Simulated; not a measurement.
Input

```yaml
crystal:
  lattice:
    - [-1.6859911845, 1.686029915, 1.2853796619]
    - [1.686029915, -1.6859911845, 1.2853796619]
    - [3.1591690394, 3.1591690394, -1.285308727]
  atoms:
    - { symbol: Fe, position: [1.26043e-05, 0.9999873957, 1.0], spin: 2.609 }
    - { symbol: Fe, position: [0.7499873957, 0.2500126043, 0.5], spin: 2.609 }
hamiltonian:
  xc: revpbe
  pseudopotentials:
    kind: paw
    paw:
      Fe: "pseudopotentials/Fe.paw"
basis:
  ecutwfc: 420
  fft_grid_basis: typed
kpoints:
  mp_grid: { grid: [17, 17, 8], shift: [0, 0, 0] }
magnetization:
  spin_polarized: true
scf:
  occupations: { method: fermi_dirac, width: 0.05 }
  lower_state_search: "off"
output:
  stress: true
  write_density: true
  write_potential: true
  elf: true
  volumetric_format: npy
```

Terminal output

```
Engine: dft, x86_64-unknown-linux-gnu
Pseudopotentials: kind: paw
Pseudopotential: Fe, paw, valence charge 16, recommended cutoff 420 eV (normal) 
Functional definition: revPBE
  parameter kappa = 1.245
  parameter beta = 0.06672455060314922
  exchange = pbe_x(kappa = kappa, mu = beta*pi^2/3)
  correlation = pbe_c(beta = beta)
Crystal: 2 atoms, lattice volume = 27.386 Å³
Basis set: ecut = 420 eV, 549 PW (Γ)
Bands: 23, of which v1, the nominal top of the filled ones, is band 16 counted from 1 (15 counted from 0)
Symmetry: 4 space group operations
Space group: C2/c (ITA 15), of the structure as read, at distance tolerance 3.0e-5 Å
Magnetic group: BNS 15.85 (UNI 92), of the structure as read, at distance tolerance 3.0e-5 Å
k-points: 621 of 2312
Non-local potential: Fe, projectors of the file, l = 0: 3, l = 1: 2, l = 2: 3, l = 3: 1
PAW form: soft (Blöchl's): semilocal exchange-correlation on the pseudo side does not see the compensation charge
PAW frozen core: Fe, regenerated for the run's functional, and the local potential with it (the file was generated under x = pbe(κ = 0.804, μ = 0.2195149727645171), c = pbe(β = 0.06672455060314922))
PAW one-centre angular grid: Fe, 590 points (default); XC on 64 Gauss nodes
Initial density: superposition of atomic densities (chi_scale 0.1, normalization cell)
Starting moments: Σ|m| = 5.218 μB on 2 of 2 sites
Initial wavefunctions: pseudopotential atomic-orbital guess
Functional: x = revpbe(κ = 1.245, μ = 0.2195149727645171), c = pbe(β = 0.06672455060314922)
iter 1 solved again at ethr=3.62e-4 eV; its pass at ethr=3.10e-3 eV (dr2=1.16e-1 eV) is discarded
SCF iter   1: F=—  HF=-8966.988175 eV  |F-HF|=—  |Δ(HF+E_count)|=         —  Δρ=4.61e-2 (↑1.98e-2 ↓4.61e-2)  dr2=1.16e-1  dr2_m=2.57e-1  M=5.249 μB ∫|m|=5.287 μB  β_m=1.00  ethr=3.62e-4  ⟨swp⟩=1.0  Hψ=142144  notcnv=0
SCF iter   2: F=—  HF=-8967.161426 eV  |F-HF|=—  |Δ(HF+E_count)|=   1.73e-1  Δρ=2.13e-2 (↑7.72e-3 ↓2.13e-2)  dr2=5.46e-2  dr2_m=3.55e-2  M=5.261 μB ∫|m|=5.462 μB  β_m=1.00  ethr=3.62e-4  ⟨swp⟩=3.5  Hψ=55329  notcnv=0
SCF iter   3: F=—  HF=-8967.239441 eV  |F-HF|=—  |Δ(HF+E_count)|=   7.80e-2  Δρ=6.42e-3 (↑6.42e-3 ↓5.45e-3)  dr2=2.28e-3  dr2_m=7.33e-3  M=5.283 μB ∫|m|=5.552 μB  β_m=1.00  ethr=1.71e-4  ⟨swp⟩=2.3  Hψ=52490  notcnv=0  defer=676
SCF iter   4: F=—  HF=-8967.325634 eV  |F-HF|=—  |Δ(HF+E_count)|=   8.62e-2  Δρ=3.41e-3 (↑2.24e-3 ↓3.41e-3)  dr2=9.60e-4  dr2_m=1.59e-3  M=5.300 μB ∫|m|=5.599 μB  β_m=1.00  ethr=7.12e-6  ⟨swp⟩=2.0  Hψ=56027  notcnv=0  defer=712
SCF iter   5: F=—  HF=-8967.383183 eV  |F-HF|=—  |Δ(HF+E_count)|=   5.75e-2  Δρ=2.53e-3 (↑2.53e-3 ↓1.24e-3)  dr2=3.15e-4  dr2_m=8.16e-4  M=5.315 μB ∫|m|=5.630 μB  β_m=1.00  ethr=3.00e-6  ⟨swp⟩=2.0  Hψ=53364  notcnv=0  defer=809
SCF iter   6: F=—  HF=-8967.415918 eV  |F-HF|=—  |Δ(HF+E_count)|=   3.27e-2  Δρ=1.54e-3 (↑1.54e-3 ↓1.09e-3)  dr2=6.23e-5  dr2_m=4.09e-4  M=5.327 μB ∫|m|=5.651 μB  β_m=0.30  ethr=9.84e-7  ⟨swp⟩=2.0  Hψ=50384  notcnv=0  defer=809
Mixer restart at iter 6: flushing history
spin-set hold released at iteration 6 (site moments contracting): the magnetisation degrees of freedom join the quasi-Newton model from the next iteration; the mixer history was flushed
SCF iter   7: F=—  HF=-8967.436588 eV  |F-HF|=—  |Δ(HF+E_count)|=   2.07e-2  Δρ=1.87e-3 (↑1.87e-3 ↓1.62e-3)  dr2=3.15e-5  dr2_m=7.42e-4  M=5.335 μB ∫|m|=5.666 μB  β_m=0.65  ethr=1.95e-7  ⟨swp⟩=2.0  Hψ=48106  notcnv=0  defer=809
SCF iter   8: F=—  HF=-8967.458414 eV  |F-HF|=—  |Δ(HF+E_count)|=   2.18e-2  Δρ=1.58e-3 (↑1.58e-3 ↓1.25e-3)  dr2=2.17e-5  dr2_m=4.99e-4  M=5.362 μB ∫|m|=5.713 μB  β_m=0.82  ethr=9.86e-8  ⟨swp⟩=3.1  Hψ=72338  notcnv=0  defer=815
SCF iter   9: F=—  HF=-8967.458773 eV  |F-HF|=—  |Δ(HF+E_count)|=   3.59e-4  Δρ=1.01e-3 (↑1.01e-3 ↓1.01e-3)  dr2=7.38e-4  dr2_m=8.72e-7  M=5.365 μB ∫|m|=5.720 μB  β_m=0.55  ethr=6.77e-8  ⟨swp⟩=2.5  Hψ=54555  notcnv=0  defer=815
SCF iter  10: F=—  HF=-8967.458603 eV  |F-HF|=—  |Δ(HF+E_count)|=   1.70e-4  Δρ=2.96e-4 (↑2.96e-4 ↓4.47e-5)  dr2=1.65e-5  dr2_m=5.59e-6  M=5.365 μB ∫|m|=5.720 μB  β_m=0.50  ethr=6.77e-8  ⟨swp⟩=2.4  Hψ=49208  notcnv=0  defer=815
SCF iter  11: F=—  HF=-8967.458602 eV  |F-HF|=—  |Δ(HF+E_count)|=   5.77e-7  Δρ=5.50e-5 (↑5.50e-5 ↓3.72e-5)  dr2=3.46e-7  dr2_m=4.19e-7  M=5.365 μB ∫|m|=5.721 μB  β_m=0.75  ethr=5.15e-8  ⟨swp⟩=2.0  Hψ=37710  notcnv=0  defer=815
SCF iter  12: F=-8967.458603 eV  HF=-8967.458603 eV  |F-HF|=8.23e-9  |Δ(HF+E_count)|=   6.09e-7  Δρ=9.72e-6 (↑2.74e-6 ↓9.72e-6)  dr2=6.22e-9  dr2_m=8.36e-9  M=5.365 μB ∫|m|=5.721 μB  ethr=3.13e-10  ⟨swp⟩=9.7  Hψ=184078  notcnv=0
SCF 1 converged in 12 iterations: F = -8967.458603 eV  dr2 = 6.22e-9
SCF converged after 12 iterations
Magnetization: 5.3646 μB (18.6823 up, 13.3177 down)
Absolute magnetization: 5.7215 μB (∫|ρ↑−ρ↓|, with the PAW one-centre terms)
Spin contamination: 0.1354 ħ² per cell (⟨S²⟩ above its minimum at these occupations)
Per-site moments (μB) at R_I (Å): [(2.7607313508329883, 1.060438221308196), (2.7607313508329883, 1.060438221308196)]
Free energy (F): -8967.458603 eV
Harris-Foulkes:  -8967.458603 eV  (|F-HF|=8.23e-9)
Internal energy: -8967.446742 eV  (E = F + TS)
E sigma→0 (E₀):  -8967.452672 eV
Entropy (-TS):   -0.011861 eV (-5.930 meV/atom)
Fermi energy:    15.034953 eV
--- Per-component energies (eV) ---
  E_band       = -534.916097
  E_kinetic    = 690.499806
  E_local      = -4593.423966  (includes V_loc(G=0)·N_el)
  E_nonlocal   = 443.324240
  E_hartree    = 1912.882283
  E_xc         = -232.014517
  E_vxc        = -298.075648  (∫ρ·V_xc dr)
  E_paw        = -2743.302454  (= ΣΔE_a)
  E_vpaw       = -603.011649  (= ΣTr[D̂ρ^β])
  E_aug_tail   = 0.001677  (compensation charges beyond the density's cutoff)
  E_ewald      = -4445.345180
  E_core_change = -0.068632  (= ΣΔE_core)
  E_smearing   = -0.011861  (= −TS)
  E_closure    = 0.000000  (closes the sum)
  Σ components = -8967.458603   (vs F -8967.458603, Δ=0.00e0)
--- Stress (GPa, compression-positive) ---
      -13.711839       0.558688      -0.015187
        0.558688     -13.711839      -0.015187
       -0.015201      -0.015201     -13.037193
  P = ⅓ Tr σ = -13.4870 GPa (-134.870 kbar)
--- Band table (eV; the first three rows and the last of 1242) ---
  k-point 0 ↑: bands = ["-73.4274", "-73.3953", "-39.5249", "-39.3425", "-39.3079", "-39.3018", "-39.2526", "-39.2512", "7.2828", "10.6439", "12.3249", "12.4195", "12.8998", "12.9416", "13.0226", "13.0318", "13.5704", "13.5959", "14.1815", "14.6630", "19.6189", "33.0801", "36.0023"]
  k-point 1 ↑: bands = ["-73.4261", "-73.3965", "-39.5167", "-39.3413", "-39.3162", "-39.3039", "-39.2520", "-39.2509", "7.4108", "10.5925", "12.2954", "12.4195", "12.8640", "12.9498", "13.0214", "13.0647", "13.5293", "13.6338", "14.1644", "14.1760", "20.4087", "33.2382", "34.7000"]
  k-point 2 ↑: bands = ["-73.4226", "-73.4000", "-39.4934", "-39.3399", "-39.3377", "-39.3095", "-39.2506", "-39.2502", "7.7866", "10.3780", "12.2318", "12.4300", "12.7765", "12.8999", "12.9820", "13.1297", "13.4047", "13.4234", "13.7328", "14.1494", "22.2016", "32.2108", "33.6845"]
  k-point 620 ↓: bands = ["-70.1629", "-70.1629", "-36.3533", "-36.3533", "-36.1691", "-36.1691", "-36.1207", "-36.1207", "12.1790", "12.1790", "13.7874", "13.7874", "15.4066", "15.4066", "16.6405", "16.6405", "17.2720", "17.2720", "17.3366", "17.3366", "22.4874", "22.4874", "30.6892"]
```

Time and hardware: the revPBE equation of state behind this (2 atoms in its input) took 25 s of wall time on 2 threads (processor not recorded). The program was a development build.
